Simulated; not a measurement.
An input:

```yaml
crystal:
  lattice:
    - [5.385475234, 0.0, 0.0]
    - [-2.692737617, 4.6639583641, 0.0]
    - [0.0, 0.0, 17.5889621141]
  atoms:
    - { symbol: Cs, position: [0.0, 0.0, 0.0] }
    - { symbol: Cs, position: [0.0, 0.0, 0.5] }
    - { symbol: Cs, position: [0.3333333333, 0.6666666667, 0.25] }
    - { symbol: Cs, position: [0.6666666667, 0.3333333333, 0.75] }
hamiltonian:
  xc: pbesol
  pseudopotentials:
    kind: paw
    paw:
      Cs: "pseudopotentials/Cs.paw"
basis:
  ecutwfc: 420
  fft_grid_basis: typed
kpoints:
  mp_grid: { grid: [9, 9, 3], shift: [0, 0, 0] }
magnetization:
  spin_polarized: false
scf:
  occupations: { method: fermi_dirac, width: 0.1 }
output:
  write_density: true
  write_potential: true
  elf: true
  volumetric_format: npy
```

Output

```
Warning: the record states the generating functional pbe (its physics header spells it `PBE`), which answers neither for hamiltonian.xc's functional nor for the pbesol family's — results may be inconsistent (PPs are generated against a specific XC)
Engine: dft, x86_64-unknown-linux-gnu
Pseudopotentials: kind: paw
Pseudopotential: Cs, paw, valence charge 9, recommended cutoff 420 eV (normal) 
Functional definition: PBEsol
  exchange = pbesol_x
  correlation = pbesol_c
Crystal: 4 atoms, lattice volume = 441.793 Å³
Basis set: ecut = 420 eV, 8561 PW (Γ)
Bands: 22, of which v1, the nominal top of the filled ones, is band 18 counted from 1 (17 counted from 0)
Symmetry: 24 space group operations
Space group: P63/mmc (ITA 194), of the structure as read, at distance tolerance 7.6e-5 Å
k-points: 24 of 243
Non-local potential: Cs, projectors of the file, l = 0: 3, l = 1: 2, l = 2: 2, l = 3: 2
PAW form: soft (Blöchl's): semilocal exchange-correlation on the pseudo side does not see the compensation charge
PAW frozen core: Cs, regenerated for the run's functional, and the local potential with it (the file was generated under x = pbe(κ = 0.804, μ = 0.2195149727645171), c = pbe(β = 0.06672455060314922))
PAW one-centre angular grid: Cs, 194 points (default); XC on 64 Gauss nodes
Initial density: superposition of atomic densities (neutral atoms: chi_scale 0, normalization atom), corrected by the library's trained network
Initial wavefunctions: pseudopotential atomic-orbital guess
Functional: x = pbesol(κ = 0.804, μ = 0.12345679012345678), c = pbesol(β = 0.046)
SCF iter   1: F=—  HF=-22343.261488 eV  |F-HF|=—  |Δ(HF+E_count)|=         —  Δρ=4.55e-4  dr2=7.11e-4  ethr=1.77e-3  ⟨swp⟩=6.8  Hψ=2605  notcnv=0
SCF iter   2: F=—  HF=-22343.261963 eV  |F-HF|=—  |Δ(HF+E_count)|=   4.75e-4  Δρ=2.97e-4  dr2=2.78e-4  ethr=1.98e-6  ⟨swp⟩=3.1  Hψ=1312  notcnv=0
SCF iter   3: F=—  HF=-22343.262304 eV  |F-HF|=—  |Δ(HF+E_count)|=   3.41e-4  Δρ=7.03e-5  dr2=4.94e-5  ethr=7.72e-7  ⟨swp⟩=2.0  Hψ=974  notcnv=0
SCF iter   4: F=—  HF=-22343.262357 eV  |F-HF|=—  |Δ(HF+E_count)|=   5.27e-5  Δρ=3.71e-5  dr2=2.22e-5  ethr=1.37e-7  ⟨swp⟩=1.3  Hψ=536  notcnv=0
SCF iter   5: F=—  HF=-22343.262358 eV  |F-HF|=—  |Δ(HF+E_count)|=   1.38e-6  Δρ=1.19e-5  dr2=1.32e-6  ethr=6.18e-8  ⟨swp⟩=2.9  Hψ=1043  notcnv=0
SCF iter   6: F=—  HF=-22343.262359 eV  |F-HF|=—  |Δ(HF+E_count)|=   7.10e-7  Δρ=4.64e-6  dr2=2.17e-7  ethr=3.65e-9  ⟨swp⟩=2.2  Hψ=795  notcnv=0
SCF iter   7: F=-22343.262359 eV  HF=-22343.262359 eV  |F-HF|=2.57e-8  |Δ(HF+E_count)|=   1.25e-8  Δρ=2.42e-6  dr2=5.98e-8  ethr=2.78e-10  ⟨swp⟩=4.5  Hψ=1396  notcnv=0
SCF 1 converged in 7 iterations: F = -22343.262359 eV  dr2 = 5.98e-8
SCF converged after 7 iterations
Free energy (F): -22343.262359 eV
Harris-Foulkes:  -22343.262359 eV  (|F-HF|=2.57e-8)
Internal energy: -22343.103109 eV  (E = F + TS)
E sigma→0 (E₀):  -22343.182734 eV
Entropy (-TS):   -0.159250 eV (-39.812 meV/atom)
Fermi energy:    2.316058 eV
--- Per-component energies (eV) ---
  E_band       = -363.636054
  E_kinetic    = 563.809088
  E_local      = -1549.701961  (includes V_loc(G=0)·N_el)
  E_nonlocal   = 125.165652
  E_hartree    = 540.739283
  E_xc         = -685.127582
  E_vxc        = -496.994516  (∫ρ·V_xc dr)
  E_paw        = -19934.312800  (= ΣΔE_a)
  E_vpaw       = -87.396239  (= ΣTr[D̂ρ^β])
  E_aug_tail   = -0.000005  (compensation charges beyond the density's cutoff)
  E_ewald      = -1404.251423
  E_core_change = 0.576640  (= ΣΔE_core)
  E_smearing   = -0.159250  (= −TS)
  E_closure    = 0.000000  (closes the sum)
  Σ components = -22343.262359   (vs F -22343.262359, Δ=0.00e0)
--- Band table (eV; the first three rows and the last of 24) ---
  k-point 0: bands = ["-21.5008", "-21.4974", "-21.4967", "-21.4933", "-8.3687", "-8.2921", "-8.2910", "-8.2328", "-8.2328", "-8.2224", "-8.2224", "-8.2220", "-8.2220", "-8.2115", "-8.2115", "-8.2112", "0.5940", "1.2296", "1.2300", "2.2715", "3.1232", "3.9522"]
  k-point 1: bands = ["-21.5003", "-21.4989", "-21.4952", "-21.4938", "-8.3585", "-8.3305", "-8.2518", "-8.2314", "-8.2314", "-8.2275", "-8.2275", "-8.2222", "-8.2168", "-8.2168", "-8.2129", "-8.2129", "0.6700", "0.8900", "1.6452", "2.0568", "3.2908", "3.6056"]
  k-point 2: bands = ["-21.5000", "-21.4968", "-21.4962", "-21.4930", "-8.3625", "-8.2940", "-8.2932", "-8.2467", "-8.2373", "-8.2331", "-8.2323", "-8.2257", "-8.2257", "-8.2254", "-8.2138", "-8.2135", "0.7135", "1.3381", "1.3386", "2.4009", "3.1081", "3.9162"]
  k-point 23: bands = ["-21.4918", "-21.4918", "-21.4912", "-21.4912", "-8.3312", "-8.3312", "-8.3312", "-8.3173", "-8.3105", "-8.3105", "-8.2952", "-8.2952", "-8.2600", "-8.2516", "-8.2516", "-8.2457", "2.9676", "2.9805", "2.9805", "3.0551", "3.0551", "3.0812"]
```

Timing: the run behind this (4 atoms in its input) took 9.4 s of wall time on 2 threads of Intel Xeon Platinum 8375C (Ice Lake). The host was shared with other jobs. The program was a development build.
